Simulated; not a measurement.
SrGaSiN, a known structure type with other elements, at an estimated volume

```yaml
crystal:
  lattice:
    - [4.20744, 0.00000, 0.00000]
    - [-2.10372, 3.64375, 0.00000]
    - [0.00000, 0.00000, 4.89825]
  atoms:
    - { symbol: N, position: [0.66670, 0.33330, 0.92500] }
    - { symbol: Si, position: [0.33330, 0.66670, 0.43370] }
    - { symbol: Ga, position: [0.66670, 0.33330, 0.55680] }
    - { symbol: Sr, position: [0.00000, 0.00000, 0.00000] }
```

Level: PBE, no spin polarisation; 420 eV; 9×9×7 Γ-centred mesh; fermi-dirac occupations (width 0.1 eV); the program, fixed geometry.

Problem. Is the cell too large or too small?

Solution. The pressure is 7.2 GPa (compression positive), so with the atoms held at these fractions the cell would first expand; the forces are large, so a full relaxation may end otherwise. The principal stresses 4.1, 4.1, 13.4 GPa differ, so its shape would change too.

Problem. What happens at the Fermi level?

Solution. It is a metal, with about 1.7 states/eV a cell as the mean within 0.25 eV of the Fermi level, mostly Si p (52 %) and N p (33 %).

Problem. Describe some of the short contacts.

Solution. N–Ga at 1.80 Å: least valence density 0.94 e/Å³ and ELF 0.41 there. Sr–N at 2.46 Å: least valence density 0.31 e/Å³ and ELF 0.15 there. Both are smooth PAW fields, read partly inside the augmentation spheres.

Problem. Is it stable against the elements?

Solution. 0.08 eV an atom against the elements' usual phases (free molecules for gases, crystals otherwise, with no correction for O₂ or N₂), so at this geometry it isn't bound against them. Relaxing would lower it.

Problem. How is the charge shared?

Solution. Bader charges in e: Sr +1.40, Ga +0.51, Si -0.49, N -1.42. In the mean Sr gives up most and N takes most.

Origin: a known structure type with other elements, at an estimated volume, so it need not be a known compound. Caveats: many states at the Fermi level without spin polarisation, so a magnetic state may lie lower; atoms or cell far from equilibrium.

Time and hardware: the run behind this (4 atoms in its input) took 45 s of wall time on one thread (processor not recorded). The program was a development build.
